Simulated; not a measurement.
## Two runs on EuO

The cell was built from the zincblende type and relaxed in the same program; it needn't be a known or the stable phase. The listed cell was then made from it by scaling, straining or moving an atom.

First run: DFT, PBE, PAW with the program's default frozen-core files, scalar-relativistic.

Command: `dft run input.yaml --threads 1 --pin off --max-ram 3072MiB --backend cpu --events-out ev --progress --plain --runs-dir out` The run took 20 s on 1 thread of Intel(R) Xeon(R) 6975P-C (Granite Rapids) (shared host).

```yaml
crystal:
  lattice:
    - [0.0, 2.7889423384, 2.6232904899]
    - [2.7889423384, 0.0, 2.6232904899]
    - [2.7889423384, 2.7889423384, 0.0]
  atoms:
    - { symbol: Eu, position: [0.0, 0.0, 0.0], spin: 7.0 }
    - { symbol: O, position: [0.25, 0.25, 0.25] }
magnetization:
  spin_polarized: true
kpoints:
  mp_grid: { grid: [11, 11, 11] }
scf:
  occupations: { method: fermi_dirac, width: 0.08 }
hamiltonian:
  xc: pbe
  pseudopotentials: { kind: paw }
output:
  forces: true
  stress: true
  eigenvalues: true
  efg: { contact_densities: true }
  write_density: true
  write_potential: true
  elf: true
  volumetric_format: npy
```

Result: converged; pressure -0.10 GPa; moment 6.96 μB; 13 SCF iterations.

Where the f shell is localised, expect the real compound to differ from this run without U.

Spin–orbit coupling is left out, though it moves levels of the heavy atoms by tenths of an eV or more.

The input is then changed:

```diff
@@ -15,5 +15,5 @@
 hamiltonian:
   xc: pbe
-  pseudopotentials: { kind: paw }
+  pseudopotentials: { kind: nc, accuracy: standard }
 output:
   forces: true
@@ -21,7 +21,5 @@
   eigenvalues: true
   efg: { contact_densities: true }
-  write_density: true
-  write_potential: true
-  elf: true
-  volumetric_format: npy
+basis:
+  ecutwfc: "350 eV"
```

(1) Predict the outcome of the changed run.

Results:

(1) It was refused before any iteration. The program says:
```
Error: output.efg without hamiltonian.pseudopotentials.kind: paw|paw_fr|all_electron or hamiltonian.pseudopotentials.kind: all_electron — the all-electron EFG reconstruction needs the PAW one-centre densities; drop the efg request, or set kind: paw (paw_fr under spin-orbit coupling) (under a functional that reads the kinetic-energy density, kind: paw is refused in some combinations and carries risks of its own in the rest: see hamiltonian.xc for the refusals and hamiltonian.pseudopotentials.kind for the risks, both in the input reference; kind: paw is refused beside gw.static_remainder)
```
